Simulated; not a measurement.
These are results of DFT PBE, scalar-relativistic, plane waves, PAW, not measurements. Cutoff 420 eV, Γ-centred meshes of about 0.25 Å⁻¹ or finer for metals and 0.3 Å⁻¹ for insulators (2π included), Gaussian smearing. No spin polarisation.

These are static total energies at zero pressure.

Two relaxed structures of In₃TeMo₃:

A.

```xyz
14
Lattice="9.1526 0.0000 0.0000 -4.5763 7.9264 0.0000 0.0000 0.0000 4.5060" Properties=species:S:1:pos:R:3 pbc="T T T"
In   -1.0321    7.7194    1.1265
In    2.6250    4.9605    1.1265
In    5.6084    0.2069    3.3795
In    1.9513    2.9659    3.3795
In   -1.5929    3.1728    1.1265
In    6.1692    4.7535    3.3795
Te    0.0000    5.2842    3.3795
Te    4.5763    2.6421    1.1265
Mo    7.6558    0.0362    1.1265
Mo    5.2933    6.6120    1.1265
Mo    0.7797    1.2781    1.1265
Mo   -0.7170    1.3143    3.3795
Mo    3.7966    6.6482    3.3795
Mo   -3.0795    7.8902    3.3795
```

B.

```xyz
7
Lattice="4.1488 2.3953 2.3445 -4.1488 2.3953 2.3445 0.0000 -4.7907 2.3445" Properties=species:S:1:pos:R:3 pbc="T T T"
In   -1.5779    0.9110    1.6595
In    1.5779    0.9110    1.6595
In    0.0000   -1.8220    1.6595
Te    0.0000    0.0000    5.6598
Mo   -1.7027   -0.9830    3.6962
Mo    0.0000    1.9661    3.6962
Mo    1.7027   -0.9830    3.6962
```

Task: Which would you expect to be lower, and how large is the difference?

Result: A is lower, by 85 meV/atom. A has space group P6_3/m (No. 176), 23.3 Å³/atom and no gap on its mesh; B has space group R3m (No. 160), 20.0 Å³/atom and no gap. Counting In or Mo atoms around Te (for each partner element, those within 1.25 times its shortest distance or 1.15 times the sum of covalent radii, where it is the nearest in units of that sum or under 1.3; a plus sign parts groups by distance over the sum of covalent radii), A has Te 3+6 and B has Te 9+3. The lower one is the more open, so pressure narrows the difference. Even the lower one lies +0.36 eV/atom against the reference forms of the elements (uncorrected), so neither is stable at this level. Both come from trial cells of a structure search.

These runs have no spin–orbit coupling, which can matter for Te. A magnetic state wasn't ruled out in cells without spin, among them R3m. Trial moments fell under 0.15 μB along the way in P6_3/m; another start might hold them. Cells relaxed within their symmetry can be saddle points.

Wall time of the runs with 7 to 14 atoms in the input, where recorded: PBE single point (2 runs), 25 s to 1.8 min each on one thread; PBE cell relaxation (2 runs), 84 s to 2.2 min each on 1 to 4 threads. They ran on Arm Neoverse V2. Launch command of the longest: `dft run input.yaml --threads 1 --pin off --max-ram 2560MiB --backend cpu --events-out ev --progress --plain --runs-dir out`. Each time covers all that its run computed. The hosts were shared, and the program was a development build.
